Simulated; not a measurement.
All numbers below come from DFT PBE, scalar-relativistic, plane waves, PAW. Each cell gets a short relaxation within its symmetry: 420 eV, a coarse mesh through Γ, smearing of 0.2 eV, at most 16 steps to 0.08 eV/Å and 0.8 GPa. No spin polarisation. Energies are free energies per atom, good to about 0.1 eV/atom between metallic cells, end volumes are rough, and groups of ends are read at 0.1 Å.

Two trial cells of Sn₃GeP, not yet relaxed:

A.

```xyz
5
Lattice="4.1512 0.0000 0.0000 0.0000 4.1512 0.0000 0.0000 0.0000 7.5982" Properties=species:S:1:pos:R:3 pbc="T T T"
Sn    2.0756    2.0756    5.7691
Sn    2.0756    2.0756    1.8291
Sn    0.0000    0.0000    0.0000
Ge    0.0000    0.0000    3.7991
P     2.0756    2.0756    3.7991
```

B.

```xyz
5
Lattice="4.4017 0.0000 0.0000 0.0000 4.4017 0.0000 0.0000 0.0000 7.1681" Properties=species:S:1:pos:R:3 pbc="T T T"
Sn    0.0000    0.0000    1.0157
Sn    2.2009    2.2009    0.2125
Sn    2.2009    2.2009    3.1618
Ge    0.0000    0.0000    6.0883
P     2.2009    2.2009    5.4291
```

Problem. Compare their energies before and after the relaxation.

Solution. As given, A is lower by 0.20 eV/atom. Relaxed, both reach the same group and a like arrangement, but the cells still differ (a = 3.777 Å, c = 8.973 Å against a = 3.818 Å, c = 8.653 Å), so at the screen's loose tolerances they are two strained forms of one type, 0.03 eV/atom apart, too close to order. A goes from P4/mmm at 26.2 Å³/atom to P4/mmm at 25.6 Å³/atom and gains 1.23 eV/atom. B goes from P4mm at 27.8 Å³/atom to P4/mmm at 25.2 Å³/atom and gains 1.40 eV/atom. The closest pair in A goes from Sn–P at 1.97 Å to Sn–P at 2.60 Å. The closest pair in B goes from Sn–P at 1.95 Å to Sn–P at 2.59 Å. At the end, in A: Sn on a site of symmetry 4mm has 1 P at 2.60 Å and 4 Sn at 3.27 Å; Ge is surrounded by 4 P at 2.67 Å; around P lie 2 Sn at 2.60 Å and 4 Ge at 2.67 Å; 1 more site not described.

Of two of the runs behind this (PBE cell relaxation; inputs of 5 atoms), the shorter needed 20 s of wall time and the longer 42 s, on one thread of Intel Xeon 6975P-C (Granite Rapids). Launch command: `dft run input.yaml --threads 1 --pin off --max-ram 2560MiB --backend cpu --events-out ev --progress --plain --runs-dir out`. The hosts were shared, and the program was a development build.
